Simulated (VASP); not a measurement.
# BN: band structure

BN, R3m (no. 160), 2 atoms in the cell. PBE; PAW potentials N, B (PBE set).

What the run is for: bands; k points a path segment: 32; Route: fixed density (ICHARG 11).

## Input

INCAR.step1:
```
GGA      = PE             # functional
ISMEAR   = 0              # smearing method
SIGMA    = 0.03           # smearing width, eV
LWAVE    = F              # write WAVECAR
LCHARG   = T              # write CHGCAR
NBANDS   = 26             # bands
PREC     = Accurate       # precision mode
LASPH    = T              # aspherical terms in the spheres
LREAL    = F              # projectors in reciprocal space
ALGO     = Normal         # electronic algorithm
EDIFF    = 1E-7           # SCF threshold, eV
NELM     = 120            # most SCF steps
GGA_COMPAT= F            
ENCUT    = 640            # plane-wave cutoff, eV
EFERMI   = MIDGAP        
```

INCAR.step2, as INCAR.step1 but for:
```
- LCHARG = T
+ LCHARG = F
+ ICHARG = 11
```

KPOINTS.step1:
```
Automatic mesh
0
Gamma
  13 13 13
  0 0 0
```

KPOINTS.step2:
```
path GLB1,BZGX,QFP1Z,LP
32
line-mode
reciprocal
 0.0000000000  0.0000000000  0.0000000000  G
 0.5000000000  0.0000000000  0.0000000000  L

 0.5000000000  0.0000000000  0.0000000000  L
 0.5000000000  0.1972419765 -0.1972419765  B1

 0.8027580235  0.5000000000  0.1972419765  B
 0.5000000000  0.5000000000  0.5000000000  Z

 0.5000000000  0.5000000000  0.5000000000  Z
 0.0000000000  0.0000000000  0.0000000000  G

 0.0000000000  0.0000000000  0.0000000000  G
 0.3486209883  0.0000000000 -0.3486209883  X

 0.6513790117  0.3486209883  0.0000000000  Q
 0.5000000000  0.5000000000  0.0000000000  F

 0.5000000000  0.5000000000  0.0000000000  F
 0.6513790117  0.6513790117  0.1972419765  P1

 0.6513790117  0.6513790117  0.1972419765  P1
 0.5000000000  0.5000000000  0.5000000000  Z

 0.5000000000  0.0000000000  0.0000000000  L
 0.8027580235  0.3486209883  0.3486209883  P
```

POSCAR:
```
BN
1.0
    1.2511217832      0.7223354983      3.3729344033
   -1.2511217832      0.7223354983      3.3729344033
    0.0000000000     -1.4446709966      3.3729344033
N B
1 1
Direct
    0.6672382000      0.6672382000      0.6672382000
    0.0003288000      0.0003288000      0.0003288000
```

Commands (each step's output is kept before the next begins):
```
cat potpaw_PBE.64/N/POTCAR potpaw_PBE.64/B/POTCAR > POTCAR
cp INCAR.step1 INCAR
cp KPOINTS.step1 KPOINTS
mpirun -np 1 vasp_std > vasp.out
cp INCAR.step2 INCAR
cp KPOINTS.step2 KPOINTS
mpirun -np 1 vasp_std > vasp.out
```

## Result

- Smallest gap over path and mesh (eV): 4.224
- Fermi level (eV): 4.326

Limits: PBE gaps are mostly well below measured ones.

VASP 6.6.1 took 233 s on 1 core (Intel Xeon Platinum 8375C @ 2.90GHz (Ice Lake)), a shared host.
